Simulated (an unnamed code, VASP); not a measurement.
## One calculation of AlO, two programs

INCAR

```
SYSTEM = AlO
PREC = Accurate ; ENCUT = 600
EDIFF = 1E-6 ; ISMEAR = 0
SIGMA = 0.1 ; LREAL = .FALSE.
LASPH = .TRUE. ; NELM = 150
ALGO = Normal ; ISIF = 3
LWAVE = .FALSE. ; LCHARG = .FALSE.
ISPIN = 2 ; MAGMOM = 0 1
LORBIT = 11 ; GGA = PE
IBRION = 2 ; NSW = 90
EDIFFG = -0.04
```

KPOINTS

```
regular mesh
0
G
  4 4 4
  0 0 0
```

The input POSCAR:

```
AlO
1.0
    4.4671863500      0.0000000000      0.0000000000
    0.0000000000      4.4671863500      0.0000000000
    0.0000000000      0.0000000000      4.4671863500
Al O
1 1
Direct
    0.5000000000      0.5000000000      0.5000000000
    0.0000000000      0.0000000000      0.0000000000
```

Input for the unnamed code:

```yaml
crystal:
  lattice:
    - [4.46718635, 0.0, 0.0]
    - [0.0, 4.46718635, 0.0]
    - [0.0, 0.0, 4.46718635]
  atoms:
    - { symbol: Al, position: [0.5, 0.5, 0.5] }
    - { symbol: O, position: [0.0, 0.0, 0.0], spin: 1.0 }
basis:
  ecutwfc: 420
kpoints:
  mp_grid: { grid: [4, 4, 4] }
hamiltonian:
  xc: pbe
scf:
  occupations: { method: gaussian, width: 0.1 }
  lower_state_search: "off"
output:
  forces: true
  stress: true
  eigenvalues: true
  populations: true
magnetization:
  spin_polarized: true
relax:
  adjacent_minimum: "off"
  f_tol: 0.04
  max_steps: 70
  cell: { stress_tol: 0.4 }
```

Alike in both runs: task relaxation of cell and atoms; functional PBE; k mesh 4 × 4 × 4; occupations gaussian, width 0.1 eV; collinear spin.

|  | VASP | unnamed code |
| --- | --- | --- |
| version | VASP 6.6.1 | unnamed code |
| potentials or method | VASP PAW PBE potentials, release 64 (Al, O) | scalar-relativistic, plane waves, PAW |
| plane-wave cutoff (eV) | 600 | 420 |
| valence electrons in the cell | 9 | 9 |

|  | VASP | unnamed code | unnamed code less VASP |
| --- | --- | --- | --- |
| gap on the k mesh at the Fermi level, each at its own relaxed structure (eV) | none | none | - |
| net moment per atom (μB) | 0.00 | 0.00 | 0.000 |
| relaxed volume (Å³/atom) | 10.79 | 10.76 | -0.025 |
| relaxed cell length with the largest relative difference (Å) | 2.784 | 2.782 | -0.0022 |
| energy change over the relaxation (meV/atom) | -2530 | -2522 | +8.1 |

A gap of «none» marks a metal or a gap that the smearing closes. The unnamed code warned: «seeded_moment_not_kept».

Caveats: the volume moved by over 15 % (VASP).

Run times:

- unnamed code: 16 s of wall time on 1 thread of an Intel Xeon Platinum 8223CL (Skylake/Cascade Lake), started by `dft run input.yaml --threads 1 --pin off --max-ram 2048MiB --backend cpu --events-out ev --progress --plain --runs-dir out`.

Each run was timed once on a host shared with other jobs, which can slow it. The unnamed code's time covers its whole relaxation, of 11 steps. The unnamed code was a development build. These times show the scale of the cost.
